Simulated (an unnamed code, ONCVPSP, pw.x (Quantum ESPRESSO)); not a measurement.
Equation-of-state test of one ONCV potential (hydrogen)

```
Element                 : hydrogen (H)
Generator               : ONCVPSP 4.0.1.1 (patched build)
Type                    : optimised norm-conserving Vanderbilt (ONCV)
Functional              : PBEsol
Relativity              : scalar-relativistic
Frozen core             : none
Valence charge          : 1
Reference configuration : 1s1
Partial waves           : 1s: rc 1.00 bohr, ncon 5, nbas 8, qcut 6.5 1/bohr, 2 projectors, debl 3 Ha; p scattering state at 0.35 Ha: rc 0.90 bohr, ncon 5, nbas 9, qcut 9.9 1/bohr, 3 projectors, debl 2 Ha
Local potential         : polynomial inside 0.60 bohr (lpopt 5, dvloc0 -1 Ha)
Core correction         : none
```

Crystal test: fcc H in pw.x 7.5, no spin, 18³ k-points, Fermi–Dirac smearing 0.01 Ry, cutoffs 165/660 Ry. The reference is all-electron LAPW (unnamed code) with the same functional, mesh and smearing; V0 and B0 come from Birch–Murnaghan fits to the pressures at five volumes. Errors are pseudo minus all-electron; Δ is the rms difference of the E(V) curves that follow from these fits, minima aligned, over ±6 % about the mean V0. Mesh and smearing are coarse, so the numbers serve the comparison and aren't converged zero-temperature values; the lattice is a test structure that the element need not adopt.

| V (Å³/atom) | P all-electron (GPa) | P pseudo (GPa) |
| --- | --- | --- |
| 2.771 | 6.23 | 6.04 |
| 2.844 | 2.90 | 2.72 |
| 2.917 | -0.10 | -0.27 |
| 2.990 | -2.80 | -2.96 |
| 3.063 | -5.23 | -5.38 |

All-electron: a0 = 2.267 Å (V0 = 2.91 Å³/atom), B0 = 114.1 GPa.

Pseudopotential: mean pressure error (GPa): -0.17; a0 (Å): 2.266; a0 error (%): -0.05; B0 error (%): +0.0; Δ (meV/atom): 0.1.

At the middle volume, how do free energy and pressure move when the wave cutoff is lowered (ecutrho kept at four times it)?

```csv
cutoff (Ry),shift of F (meV/atom),shift of P (GPa)
74,+3.2,+0.05
99,+2.3,-0.21
132,+0.3,-0.14
```

The run at the middle volume (195 k-points, 3 iterations) took about 9.7 s on one core of a shared host (Neoverse-N1, 64 threads, 124 GiB, load 56).
